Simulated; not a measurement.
**LiF: from a guess to a relaxed structure**

The task: take a trial cell of LiF to zero force and stress.

Method: DFT PBE, scalar-relativistic, plane waves, PAW.

### 1 The system as given

It takes space group P4/mmm (No. 123, tetragonal). The conventional cell has a = 2.887 Å, b = 2.887 Å, c = 14.000 Å, α = 90.00°, β = 90.00°, γ = 90.00°. Around Li (site symmetry 4/mmm) lie 4 F at 2.04 Å. F (site symmetry 4/mmm) has 4 Li at 2.04 Å as nearest neighbours.

Structure file:

```
CELL_PARAMETERS angstrom
2.88742 0.00000 0.00000
0.00000 2.88742 0.00000
0.00000 0.00000 14.00000
ATOMIC_POSITIONS crystal
Li 0.50000 0.50000 0.50000
F 0.00000 0.00000 0.50000
```

Recipe of the guess: thin slice cut from a crystal along (100). Lengths come from tabulated atomic sizes and are only a guess.

It is a sheet, periodic along a and b, with vacuum along c; volumes and pressures of the box carry no meaning, and space groups named for it are those of the box.

### 2 A first look at the guess

Contents of input.yaml:

```yaml
crystal:
  lattice:
    - [2.887419, 0.0, 0.0]
    - [0.0, 2.887419, 0.0]
    - [0.0, 0.0, 14.0]
  atoms:
    - { symbol: Li, position: [0.5, 0.5, 0.5] }
    - { symbol: F, position: [0.0, 0.0, 0.5] }
  periodic: [true, true, false]
basis:
  ecutwfc: 420
kpoints:
  mp_grid: { grid: [6, 6, 1] }
hamiltonian:
  xc: pbe
scf:
  occupations: { method: gaussian, width: 0.1 }
  lower_state_search: "off"
output:
  forces: true
  stress: true
  eigenvalues: true
```

The run is started by

```bash
> dft run input.yaml --threads 1 --pin off --max-ram 2048MiB --backend cpu --events-out ev --progress --plain --runs-dir out
```

The log of the run (excerpt; [...] marks lines left out):

```text
Warning: crystal.periodic: the lattice vector that does not repeat stood 0.000° off the slab's normal, 14.000 Å along it as the deck builds it. The run solves the slab on a vector along the normal, 23.800 Å long, with every atom where it was (on the deck's vector they left 14.00 Å outside [...]
Warning: RAYON_NUM_THREADS=1 ignored (pool sized by the plan → 1); use --threads N
[...]
Pseudopotentials: kind: paw
Pseudopotential: Li, paw, valence charge 3, recommended cutoff 420 eV (normal), Li.paw
Pseudopotential: F, paw, valence charge 7, recommended cutoff 420 eV (normal), F.paw
Functional definition: PBE
[...]
Crystal: 2 atoms, lattice volume = 198.425 Å³
Basis set: ecut = 420 eV, 3867 PW (Γ), exchange–correlation on 40×40×320 points (8 copies of the dense FFT grid, shifted against one another)
Bands: 9, of which v1, the nominal top of the filled ones, is band 5 counted from 1 (4 counted from 0)
Symmetry: 16 space group operations
Space group: P4/mmm (ITA 123), of the structure as read, at distance tolerance 5.8e-5 Å
k-points: 10 of 36
[...]
SCF iter   1: F=—  HF=-1015.816834 eV  |F-HF|=—  |Δ(HF+E_count)|=         —  Δρ=4.53e-4  dr2=2.73e-4  ethr=1.77e-3  ⟨swp⟩=5.4  Hψ=621  notcnv=0
[...]
SCF iter   6: F=-1015.817124 eV  HF=-1015.817124 eV  |F-HF|=2.09e-9  |Δ(HF+E_count)|=   1.93e-7  Δρ=3.96e-7  dr2=2.12e-10  ethr=8.70e-11  ⟨swp⟩=5.3  Hψ=525  notcnv=0
[...]
SCF converged after 6 iterations
Free energy (F): -1015.817124 eV
[...]
E sigma→0 (E₀):  -1015.817124 eV
Fermi energy:    -4.197998 eV
[...]
--- Forces (eV/Å), atoms counted from 1 ---
  atom   1  Li     0.00000000     0.00000000     0.00000000
  atom   2  F      0.00000000    -0.00000000     0.00000000
[...]
--- 2D stress c σ (N/m, compression-positive) ---
       -3.120537       0.000000       0.000000
        0.000000      -3.120537       0.000000
        0.000000       0.000000       0.000000
  P = ½ c Tr σ = -3.1205 N/m
--- Band table (eV; the first three rows and the last of 10) ---
  k-point 0: bands = ["-49.0502", "-26.4759", "-8.1685", "-7.5188", "-7.5188", "-1.1501 (-1.1501°)", "-0.4345 (-0.4372°)", "0.3606", "0.5477"]
[...]
  ° read free of the cell's end (the report's vacuum.weakly_bound_levels)
```

Wall time 1.3 s (1 thread of Arm Neoverse V2, shared host); peak memory 0.32 GiB.

The probe gives largest force 0.00 eV/Å, gap on this mesh 6.10 eV. A guess like this is first relaxed loosely on the coarse mesh.

### 3 Rough relaxation on the coarse mesh

input.yaml: that of step 2 with these lines changed.

```diff
@@ -22 +22,6 @@
   eigenvalues: true
+relax:
+  adjacent_minimum: "off"
+  f_tol: 0.04
+  max_steps: 70
+  cell: { stress_2d_tol: 0.16 }
```

The run is started by

```bash
> dft run input.yaml --threads 1 --pin off --max-ram 2048MiB --backend cpu --events-out ev --progress --plain --runs-dir out
```

The log of the run:

```text
Warning: crystal.periodic: the lattice vector that does not repeat stood 0.000° off the slab's normal, 14.000 Å along it as the deck builds it. The run solves the slab on a vector along the normal, 23.800 Å long, with every atom where it was (on the deck's vector they left 14.00 Å outside them, and the widest stretch free of ions among them is 0.00 Å). A fractional position that the run reports is one of the run's cell, which starts as this one, and not of the deck's: it goes into a deck with that cell's vectors. The slab on that cell runs as it stands in a deck that lists each atom with its symbol and moment, types crystal.periodic and leaves out crystal.checkpoint, crystal.saddle_side, crystal.structure_sha256, crystal.space_group, crystal.setting, crystal.reduce_to_primitive, crystal.supercell, crystal.defects and each atom's wyckoff. Where those keys changed the vectors of the plane, lay the indices of each lattice_plane and lattice_line anew on these rows. Along the normal they count this vector already. An outside_sphere can name other atoms there (type this run's as sites). In the order of the run's atom list the slab is: crystal.lattice: [[2.887419, 0.0, 0.0], [0.0, 2.887419, 0.0], [0.0, 0.0, 23.8]]; position: [0.5, 0.5, 0.2941176470588235]; position: [0.0, 0.0, 0.2941176470588235];
Warning: RAYON_NUM_THREADS=1 ignored (pool sized by the plan → 1); use --threads N
crystal.periodic: the lattice vector that does not repeat stood 0.000° off the slab's normal, 14.000 Å along it as the deck builds it. The run solves the slab on a vector along the normal, 23.800 Å long, with every atom where it was (on the deck's vector they left 14.00 Å outside them, and the widest stretch free of ions among them is 0.00 Å). A fractional position that the run reports is one of the run's cell, which starts as this one, and not of the deck's: it goes into a deck with that cell's vectors. The slab on that cell runs as it stands in a deck that lists each atom with its symbol and moment, types crystal.periodic and leaves out crystal.checkpoint, crystal.saddle_side, crystal.structure_sha256, crystal.space_group, crystal.setting, crystal.reduce_to_primitive, crystal.supercell, crystal.defects and each atom's wyckoff. Where those keys changed the vectors of the plane, lay the indices of each lattice_plane and lattice_line anew on these rows. Along the normal they count this vector already. An outside_sphere can name other atoms there (type this run's as sites). In the order of the run's atom list the slab is: crystal.lattice: [[2.887419, 0.0, 0.0], [0.0, 2.887419, 0.0], [0.0, 0.0, 23.8]]; position: [0.5, 0.5, 0.2941176470588235]; position: [0.0, 0.0, 0.2941176470588235];
Engine: dft, aarch64-unknown-linux-gnu
[... 4 set-up lines as earlier in the session ...]
  parameter kappa = 0.804
  parameter beta = 0.06672455060314922
  exchange = pbe_x(kappa = kappa, mu = beta*pi^2/3)
  correlation = pbe_c(beta = beta)
Crystal: 2 atoms, lattice volume = 198.425 Å³
Basis set: ecut = 420 eV, 3867 PW (Γ), exchange–correlation on 40×40×320 points (8 copies of the dense FFT grid, shifted against one another)
Bands: 9, of which v1, the nominal top of the filled ones, is band 5 counted from 1 (4 counted from 0)
[... 2 set-up lines as earlier in the session ...]
k-points: 10 of 36
Non-local potential: Li, projectors of the file, l = 0: 3, l = 1: 2, l = 2: 1
Non-local potential: F, projectors of the file, l = 0: 2, l = 1: 2, l = 2: 1
PAW form: soft (Blöchl's): semilocal exchange-correlation on the pseudo side does not see the compensation charge
PAW one-centre angular grid: Li, 110 points (default); XC on 64 Gauss nodes
PAW one-centre angular grid: F, 110 points (default); XC on 64 Gauss nodes
Initial density: superposition of atomic densities (neutral atoms: chi_scale 0, normalization atom), corrected by the library's trained network
Initial wavefunctions: pseudopotential atomic-orbital guess
Functional: x = pbe(κ = 0.804, μ = 0.2195149727645171), c = pbe(β = 0.06672455060314922)
SCF iter   1: F=—  HF=-1015.816834 eV  |F-HF|=—  |Δ(HF+E_count)|=         —  Δρ=4.53e-4  dr2=2.73e-4  ethr=1.77e-3  ⟨swp⟩=5.4  Hψ=621  notcnv=0
preconditioner: auto → none  [insulator: Δε(μ)=6.133 eV  Ē_g=10.601 eV  σ=0.100 eV  W_gap=1.00  n_scr=12 (ndim 8)  ℏωp=6.5 eV  f_vac=0.844  D(μ)=0.00/eV (n_scr^D=0)  ε∞_Penn≈1.4]
SCF iter   2: F=—  HF=-1015.816971 eV  |F-HF|=—  |Δ(HF+E_count)|=   1.38e-4  Δρ=3.05e-4  dr2=1.01e-4  ethr=2.73e-6  ⟨swp⟩=2.9  Hψ=253  notcnv=0
SCF iter   3: F=—  HF=-1015.817024 eV  |F-HF|=—  |Δ(HF+E_count)|=   5.25e-5  Δρ=1.07e-4  dr2=1.33e-5  ethr=1.01e-6  ⟨swp⟩=2.0  Hψ=120  notcnv=0
SCF iter   4: F=—  HF=-1015.817120 eV  |F-HF|=—  |Δ(HF+E_count)|=   9.67e-5  Δρ=2.59e-5  dr2=7.84e-7  ethr=1.33e-7  ⟨swp⟩=2.1  Hψ=129  notcnv=0
iter 5 did not close the SCF: its close was put off for the readings that it lacked (scf_convergence_deferred on its scf_iter line)
SCF iter   5: F=-1015.817124 eV  HF=-1015.817124 eV  |F-HF|=1.92e-7  |Δ(HF+E_count)|=   3.43e-6  Δρ=2.76e-6  dr2=8.70e-9  ethr=7.84e-9  ⟨swp⟩=2.3  Hψ=130  notcnv=0
iter 6 did not close the SCF: its close was put off until two iterations running show no level that it waits for move by more than its bar (scf_convergence_deferred on its scf_iter line)
SCF iter   6: F=-1015.817124 eV  HF=-1015.817124 eV  |F-HF|=2.09e-9  |Δ(HF+E_count)|=   1.93e-7  Δρ=3.96e-7  dr2=2.12e-10  ethr=8.70e-11  ⟨swp⟩=5.3  Hψ=525  notcnv=0
iter 7 did not close the SCF: its close was put off until two iterations running show no level that it waits for move by more than its bar (scf_convergence_deferred on its scf_iter line)
SCF iter   7: F=-1015.817124 eV  HF=-1015.817124 eV  |F-HF|=6.59e-12  |Δ(HF+E_count)|=   2.18e-9  Δρ=7.76e-8  dr2=7.68e-12  ethr=2.12e-12  ⟨swp⟩=2.1  Hψ=363  notcnv=0
SCF iter   8: F=-1015.817124 eV  HF=-1015.817124 eV  |F-HF|=9.09e-13  |Δ(HF+E_count)|=  3.41e-12  Δρ=2.56e-9  dr2=5.17e-15  ethr=1.00e-12  ⟨swp⟩=1.0  Hψ=220  notcnv=0
SCF 1 converged in 8 iterations: F = -1015.817124 eV  dr2 = 5.17e-15
relax step   1: F+E_penalty+E_count = -1015.81712394 eV  Δ(F+E_penalty+E_count) = +0.000e0 eV  max|allowed force component| = 8.875e-31 eV/Å  Δτ_max = 0.0000 Å  P = -3.121 N/m  Ω = 198.425 Å³  fix = [c, alpha, beta]  reactions: c +0.000 N/m  (8 SCF iters, dr2 threshold 1.00e-7 eV, accepted)
Crystal: 2 atoms, lattice volume = 191.498 Å³
Basis set: ecut = 420 eV, 3763 PW (Γ), exchange–correlation on 40×40×320 points (8 copies of the dense FFT grid, shifted against one another)
Initial density: handed on by an earlier stage of this run
Initial wavefunctions: those handed on with the density
iter 1 solved again at ethr=4.17e-5 eV; its pass at ethr=3.10e-3 eV (dr2=4.17e-3 eV) is discarded
SCF iter   1: F=—  HF=-1015.872262 eV  |F-HF|=—  |Δ(HF+E_count)|=         —  Δρ=1.31e-3  dr2=4.15e-3  ethr=4.17e-5  ⟨swp⟩=1.6  Hψ=755  notcnv=0
preconditioner: auto → none  [insulator: Δε(μ)=6.262 eV  Ē_g=10.919 eV  σ=0.100 eV  W_gap=1.00  n_scr=12 (ndim 8)  ℏωp=6.6 eV  f_vac=0.841  D(μ)=0.00/eV (n_scr^D=0)  ε∞_Penn≈1.4]
SCF iter   2: F=—  HF=-1015.871017 eV  |F-HF|=—  |Δ(HF+E_count)|=   1.24e-3  Δρ=1.04e-3  dr2=1.13e-3  ethr=4.15e-5  ⟨swp⟩=2.1  Hψ=134  notcnv=0
SCF iter   3: F=—  HF=-1015.870700 eV  |F-HF|=—  |Δ(HF+E_count)|=   3.18e-4  Δρ=1.82e-4  dr2=1.40e-4  ethr=1.13e-5  ⟨swp⟩=2.0  Hψ=120  notcnv=0
SCF iter   4: F=—  HF=-1015.870643 eV  |F-HF|=—  |Δ(HF+E_count)|=   5.62e-5  Δρ=3.45e-5  dr2=3.57e-6  ethr=1.40e-6  ⟨swp⟩=2.2  Hψ=119  notcnv=0
iter 5 did not close the SCF: its close was put off until two iterations running show no level that it waits for move by more than its bar (scf_convergence_deferred on its scf_iter line)
SCF iter   5: F=-1015.870642 eV  HF=-1015.870642 eV  |F-HF|=9.12e-8  |Δ(HF+E_count)|=   9.71e-7  Δρ=8.21e-6  dr2=1.29e-7  ethr=2.00e-9  ⟨swp⟩=6.6  Hψ=589  notcnv=0
iter 6 did not close the SCF: its close was put off until two iterations running show no level that it waits for move by more than its bar (scf_convergence_deferred on its scf_iter line)
SCF iter   6: F=-1015.870642 eV  HF=-1015.870642 eV  |F-HF|=1.01e-10  |Δ(HF+E_count)|=   3.11e-8  Δρ=5.39e-7  dr2=2.81e-10  ethr=1.29e-9  ⟨swp⟩=2.3  Hψ=330  notcnv=0
SCF iter   7: F=-1015.870642 eV  HF=-1015.870642 eV  |F-HF|=4.32e-12  |Δ(HF+E_count)|=  3.41e-11  Δρ=7.75e-8  dr2=9.02e-12  ethr=2.81e-12  ⟨swp⟩=1.0  Hψ=250  notcnv=0
SCF 2 converged in 7 iterations: F = -1015.870642 eV  dr2 = 9.02e-12
relax step   2: F+E_penalty+E_count = -1015.87064245 eV  Δ(F+E_penalty+E_count) = -5.352e-2 eV  max|allowed force component| = 5.290e-24 eV/Å  Δτ_max = 0.0000 Å  P = -2.465 N/m  Ω = 191.498 Å³  energy of the carried Pulay correction = +2.593e-3 eV  fix = [c, alpha, beta]  reactions: c +0.000 N/m  (7 SCF iters, dr2 threshold 2.00e-7 eV, accepted)
Crystal: 2 atoms, lattice volume = 172.963 Å³
Basis set: ecut = 420 eV, 3427 PW (Γ), exchange–correlation on 40×40×320 points (8 copies of the dense FFT grid, shifted against one another)
iter 1 solved again at ethr=3.94e-4 eV; its pass at ethr=3.10e-3 eV (dr2=3.94e-2 eV) is discarded
SCF iter   1: F=—  HF=-1015.957101 eV  |F-HF|=—  |Δ(HF+E_count)|=         —  Δρ=4.32e-3  dr2=3.91e-2  ethr=3.94e-4  ⟨swp⟩=1.0  Hψ=799  notcnv=0
preconditioner: auto → none  [insulator: Δε(μ)=6.685 eV  Ē_g=11.849 eV  σ=0.100 eV  W_gap=1.00  n_scr=12 (ndim 8)  ℏωp=6.9 eV  f_vac=0.833  D(μ)=0.00/eV (n_scr^D=0)  ε∞_Penn≈1.3]
SCF iter   2: F=—  HF=-1015.943932 eV  |F-HF|=—  |Δ(HF+E_count)|=   1.32e-2  Δρ=3.13e-3  dr2=8.79e-3  ethr=3.91e-4  ⟨swp⟩=2.0  Hψ=170  notcnv=0
SCF iter   3: F=—  HF=-1015.941176 eV  |F-HF|=—  |Δ(HF+E_count)|=   2.76e-3  Δρ=5.63e-4  dr2=1.12e-3  ethr=8.79e-5  ⟨swp⟩=2.0  Hψ=124  notcnv=0
SCF iter   4: F=—  HF=-1015.940592 eV  |F-HF|=—  |Δ(HF+E_count)|=   5.84e-4  Δρ=1.11e-4  dr2=2.79e-5  ethr=1.12e-5  ⟨swp⟩=2.4  Hψ=124  notcnv=0
SCF iter   5: F=—  HF=-1015.940578 eV  |F-HF|=—  |Δ(HF+E_count)|=   1.36e-5  Δρ=1.99e-5  dr2=6.76e-7  ethr=2.79e-7  ⟨swp⟩=2.5  Hψ=132  notcnv=0
iter 6 did not close the SCF: its close was put off until two iterations running show no level that it waits for move by more than its bar (scf_convergence_deferred on its scf_iter line)
SCF iter   6: F=-1015.940578 eV  HF=-1015.940578 eV  |F-HF|=2.50e-9  |Δ(HF+E_count)|=   7.04e-8  Δρ=1.59e-6  dr2=4.12e-9  ethr=2.00e-9  ⟨swp⟩=8.8  Hψ=565  notcnv=0
SCF iter   7: F=-1015.940578 eV  HF=-1015.940578 eV  |F-HF|=1.19e-11  |Δ(HF+E_count)|=   1.10e-9  Δρ=1.83e-7  dr2=1.97e-11  ethr=4.12e-11  ⟨swp⟩=2.0  Hψ=279  notcnv=0
SCF 3 converged in 7 iterations: F = -1015.940578 eV  dr2 = 1.97e-11
relax step   3: F+E_penalty+E_count = -1015.94057842 eV  Δ(F+E_penalty+E_count) = -6.994e-2 eV  max|allowed force component| = 8.875e-31 eV/Å  Δτ_max = 0.0000 Å  P = +0.152 N/m  Ω = 172.963 Å³  energy of the carried Pulay correction = +1.001e-2 eV  fix = [c, alpha, beta]  reactions: c +0.000 N/m  (7 SCF iters, dr2 threshold 2.00e-7 eV, accepted)
Initial wavefunctions: pseudopotential atomic-orbital guess (no wavefunctions were taken with the density)
iter 1 solved again at ethr=1.36e-7 eV; its pass at ethr=3.10e-3 eV (dr2=1.36e-5 eV) is discarded
SCF iter   1: F=—  HF=-1015.936705 eV  |F-HF|=—  |Δ(HF+E_count)|=         —  Δρ=2.67e-4  dr2=1.67e-5  ethr=1.36e-7  ⟨swp⟩=4.3  Hψ=941  notcnv=0
preconditioner: auto → none  [insulator: Δε(μ)=6.226 eV  Ē_g=15.963 eV  σ=0.100 eV  W_gap=1.00  n_scr=12 (ndim 8)  ℏωp=8.0 eV  f_vac=0.846  D(μ)=0.00/eV (n_scr^D=0)  ε∞_Penn≈1.3]
SCF iter   2: F=—  HF=-1015.936699 eV  |F-HF|=—  |Δ(HF+E_count)|=   6.30e-6  Δρ=1.16e-4  dr2=5.85e-6  ethr=1.36e-7  ⟨swp⟩=2.0  Hψ=130  notcnv=0
SCF iter   3: F=—  HF=-1015.936702 eV  |F-HF|=—  |Δ(HF+E_count)|=   2.91e-6  Δρ=5.90e-5  dr2=9.47e-7  ethr=5.85e-8  ⟨swp⟩=2.0  Hψ=120  notcnv=0
SCF iter   4: F=—  HF=-1015.936701 eV  |F-HF|=—  |Δ(HF+E_count)|=   4.19e-7  Δρ=4.08e-6  dr2=7.43e-9  ethr=9.47e-9  ⟨swp⟩=2.0  Hψ=130  notcnv=0
SCF iter   5: F=—  HF=-1015.936701 eV  |F-HF|=—  |Δ(HF+E_count)|=   6.14e-9  Δρ=8.03e-7  dr2=5.47e-10  ethr=7.43e-11  ⟨swp⟩=3.1  Hψ=157  notcnv=0
SCF iter   6: F=-1015.936701 eV  HF=-1015.936701 eV  |F-HF|=3.18e-12  |Δ(HF+E_count)|=  1.35e-10  Δρ=1.19e-7  dr2=8.71e-12  ethr=2.05e-12  ⟨swp⟩=6.5  Hψ=397  notcnv=0
SCF 4 converged in 6 iterations: F = -1015.936701 eV  dr2 = 8.71e-12
relax step   4: F+E_penalty+E_count = -1015.93670141 eV  Δ(F+E_penalty+E_count) = +3.877e-3 eV  max|allowed force component| = 8.382e-31 eV/Å  Δτ_max = 0.0000 Å  P = +0.006 N/m  Ω = 172.963 Å³  fix = [c, alpha, beta]  reactions: c +0.000 N/m  stress off target by 6.01e-3 N/m on what of the cell is left free  SCF on the basis re-selected at this cell (its energy is not comparable with the rows above)  (6 SCF iters)
basis re-selected at this cell: Δ(F+E_penalty+E_count) = +3.877e-3 eV, ΔP = -0.146 N/m vs the last step (what re-selecting the basis moved, of the pressure what is left beyond the Pulay correction that the steps carried, after the strain that the cell walked since its last selection, with what the two solves' SCF thresholds leave and, on support functions, any second-order correction that the steps lacked; it is no measure of the basis error at this ecutwfc). This SCF's stress stands 6.01e-3 N/m from its target on what of the cell is left free (relax.cell.stress_2d_tol is 1.60e-1 N/m) and its largest allowed force component is 8.38e-31 eV/Å (relax.f_tol is 4.00e-2 eV/Å): within both
SCF converged after 6 iterations
Free energy (F): -1015.936701 eV
Harris-Foulkes:  -1015.936701 eV  (|F-HF|=3.18e-12)
Internal energy: -1015.936701 eV  (E = F + TS)
E sigma→0 (E₀):  -1015.936701 eV
Fermi energy:    -4.126706 eV
--- Per-component energies (eV) ---
  E_band       = -199.987648
  E_kinetic    = 229.944501
  E_local      = -7508.735601  (includes V_loc(G=0)·N_el)
  E_nonlocal   = 40.365122
  E_hartree    = 3617.365983
  E_xc         = -91.500703
  E_vxc        = -117.317692  (∫ρ·V_xc dr)
  E_paw        = -221.741394  (= ΣΔE_a)
  E_vpaw       = -78.978026  (= ΣTr[D̂ρ^β])
  E_aug_tail   = 0.002027  (compensation charges beyond the density's cutoff)
  E_ewald      = 2918.363363
  E_smearing   = -0.000000  (= −TS)
  E_closure    = -0.000000  (closes the sum)
  Σ components = -1015.936701   (vs F -1015.936701, Δ=0.00e0)
--- Forces (eV/Å), atoms counted from 1 ---
  atom   1  Li    -0.00000000     0.00000000     0.00000000
  atom   2  F      0.00000000    -0.00000000     0.00000000
  max |Σ_I F_I| component: 6.90e-31 eV/Å
--- 2D stress c σ (N/m, compression-positive) ---
        0.006006       0.000000       0.000000
        0.000000       0.006006       0.000000
        0.000000       0.000000       0.000000
  P = ½ c Tr σ = 0.0060 N/m
--- Band table (eV; the first three rows and the last of 10) ---
  k-point 0: bands = ["-48.4525", "-26.8473", "-8.6398", "-7.6048", "-7.6048", "-1.0145 (-1.0146°)", "-0.3865 (-0.3902°)", "0.3907", "0.5663"]
  k-point 1: bands = ["-48.4430", "-26.8105", "-8.4687", "-8.0725", "-7.5166", "-0.4178 (-0.4179°)", "0.1066 (0.1043°)", "0.9674", "1.1098"]
  k-point 2: bands = ["-48.4240", "-26.7354", "-8.9028", "-8.1038", "-7.3344", "1.2797 (1.2796°)", "1.4961 (1.4957°)", "2.6823", "2.7378"]
  k-point 9: bands = ["-48.3855", "-26.3314", "-9.5839", "-9.5839", "-7.4897", "7.4699", "8.2119", "8.5366", "8.5366"]
  ° read free of the cell's end (the report's vacuum.weakly_bound_levels)
--- Relaxed structure (3 steps of the walk, 3 accepted, 1 SCFs on fresh bases) ---
  F+E_penalty+E_count = -1015.93670141 eV   max|allowed force component| = 8.382e-31 eV/Å   (the final SCF, on the basis selected at the relaxed cell)
  cell:  # Å, volume = 172.9635 Å³
    - [2.69580669100454, -1.1441053487896779e-33, 0.0]
    - [-1.1441053487896779e-33, 2.69580669100454, 0.0]
    - [0.0, 0.0, 23.8]
  atoms:
    - { symbol: Li, position: [0.5, 0.5, 0.29411764705882354] }
    - { symbol: F, position: [-2.0843823353874284e-36, -2.084398238083947e-36, 0.29411764705882354] }
```

It took 6.1 s on 1 thread of Arm Neoverse V2, shared host; peak memory 0.34 GiB.

Step by step:

```csv
step,energy from step 1 (eV/cell),largest force component (eV/Å),area (Å²)
1,0.0000,0.0000,8.337
2,-0.0535,0.0000,8.046
3,-0.1235,0.0000,7.267
4,-0.1196,0.0000,7.267
```

Step 1 is the start. The plane-wave basis is chosen anew at step 4, where the geometry repeats and the energy can jump. The program itself set the box along c to 23.8 Å, to cut off the images.

```csv
,before,after
a (Å),2.887,2.696
b (Å),2.887,2.696
γ (°),90.0,90.0
area (Å²/atom),4.17,3.63
thickness between outermost nuclei (Å),0.00,0.00
shortest distance (Å),2.042,1.906
layer group,p4/mmm (No. 61),p4/mmm (No. 61)
```

(Part 1 of 2 ends here.)
